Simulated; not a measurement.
# HfTiO4: the band gap up the ladder of functionals

One table from this session's results is given with a row withheld; the runs are named, their logs left out.

Code: an electronic-structure code. PAW datasets, plane waves. (Calculated; spin-unpolarised; the phase may be known or hypothetical.)

**The structure to begin with**

The cell was relaxed beforehand with r2SCAN.

Space group Pc (No. 7), monoclinic; conventional cell a = 4.948 Å, b = 4.945 Å, c = 5.339 Å, β = 96.3°, 10.82 Å³ an atom. Around Hf lie 7 O at 2.05–2.26 Å; around Ti lie 5 O at 1.83–2.09 Å; around O lie 1 Ti at 1.92 Å and 2 Hf at 2.06–2.17 Å; around O lie 1 Ti at 1.94 Å and 2 Hf at 2.12–2.26 Å; around O lie 1 Ti at 1.88 Å and 2 Hf at 2.05–2.16 Å.

The structure in full:

```xyz
12
Lattice="4.9466 0.0000 0.1256 0.0000 4.9450 0.0000 -0.7217 0.0000 5.2903" Properties=species:S:1:pos:R:3 pbc="T T T"
Hf    0.9065    1.0765    3.8136
Ti    3.1511    3.5704    4.3317
Ti    3.5120    1.3746    1.6866
Hf    1.2674    3.8684    1.1684
O     1.4922    2.7533    4.8570
O     2.3377    4.7021    2.9760
O     2.6986    0.2429    0.3308
O     1.8530    2.1916    2.2118
O    -0.0382    0.2250    2.0680
O     4.4643    2.6968    0.8467
O     4.1035    2.2482    3.4919
O    -0.3991    4.7199    4.7131
```

Set-up of the first run:

input.yaml reads:

```yaml
crystal:
  lattice:
    - [4.9465716953, 0.0, 0.1256305171]
    - [0.0, 4.944969946, 0.0]
    - [-0.7217343972, 0.0, 5.2903232966]
  atoms:
    - { symbol: Hf, position: [0.28744356, 0.2177057415, 0.71403266] }
    - { symbol: Ti, position: [0.7538904207, 0.7220273511, 0.8009017196] }
    - { symbol: Ti, position: [0.7538904207, 0.2779726489, 0.3009017196] }
    - { symbol: Hf, position: [0.28744356, 0.7822942585, 0.21403266] }
    - { symbol: O, position: [0.434106576, 0.5567975581, 0.9077782254] }
    - { symbol: O, position: [0.5527560246, 0.9508757709, 0.5494117967] }
    - { symbol: O, position: [0.5527560246, 0.0491242291, 0.0494117967] }
    - { symbol: O, position: [0.434106576, 0.4432024419, 0.4077782254] }
    - { symbol: O, position: [0.0491376904, 0.0455072468, 0.3897309556] }
    - { symbol: O, position: [0.9226657283, 0.5453538866, 0.1381446427] }
    - { symbol: O, position: [0.9226657283, 0.4546461134, 0.6381446427] }
    - { symbol: O, position: [0.0491376904, 0.9544927532, 0.8897309556] }
kpoints:
  mp_grid: { grid: [6, 6, 6] }
  band_path:
    path:
      - [0.0, 0.0, 0.0]
      - [3.825749169732e-36, 0.5, -1.994119751211e-18]
      - [-8.076824131412e-21, 0.5, 0.5]
      - [-8.076824131412e-21, 5.240024728836e-34, 0.5]
      - [0.0, 0.0, 0.0]
      - [-0.5, -4.527679074178e-19, 0.5]
      - [-0.5, 0.5, 0.5]
      - [3.825749169732e-36, 0.5, -1.994119751211e-18]
      - [-0.5, 0.5, -8.36927608795e-18]
      - [-0.5, -4.527679074178e-19, 4.655980272268e-19]
      - [0.0, 0.0, 0.0]
    npoints: 10
hamiltonian:
  xc: pbe
scf:
  occupations: { method: fermi_dirac, width: 0.02 }
  n_extra_bands: 7
output:
  forces: true
  stress: true
  eigenvalues: true
```

Steps of the session up to this table: PBE band path; r2SCAN at the same geometry; Single point with HSE06; PBE+SOC at the same geometry; PBE0.

One of the session's tables, all rows but one given; the rest of the session is left out.

| level | gap (eV) |
| --- | --- |
| PBE | 2.97 |
| r2SCAN | 3.34 |
| HSE06 | ? |
| PBE+SOC | 2.94 |
| PBE0 | 5.35 |

Estimate the missing values for HSE06.

**Answer.** gap (eV): 4.59. In the column «gap (eV)» it lies between r2SCAN (3.34) and PBE0 (5.35).

Meshes: PBE 6×6×6, r2SCAN 6×6×6, HSE06 4×4×4, PBE+SOC 6×6×6, PBE0 4×4×4

In words: PBE+SOC gives the least gap, 2.94 eV, and PBE0 the largest, 5.35 eV. PBE reaches 65 % of the HSE06 value, and r2SCAN 73 %. PBE0 lies 0.77 eV above HSE06, which differs from it by screening the long-range exchange.

Caveats from the session: Warnings in the runs' records: stress exchange threshold loose, stress scf threshold loose.

Cost: 5 timed runs behind this (inputs of 12 atoms) took 23 s to 2.3 min of wall time each (median 43 s), on one NVIDIA H100 GPU, with 2 threads of AMD EPYC 7R13 (Zen 3). Among them: PBE band structure, 24 s; r2SCAN single point, 43 s; PBE0 single point, 2.2 min; HSE06 single point, 2.3 min. This isn't a like-for-like benchmark. The hosts were shared, so the times are rough. The program was a development build.
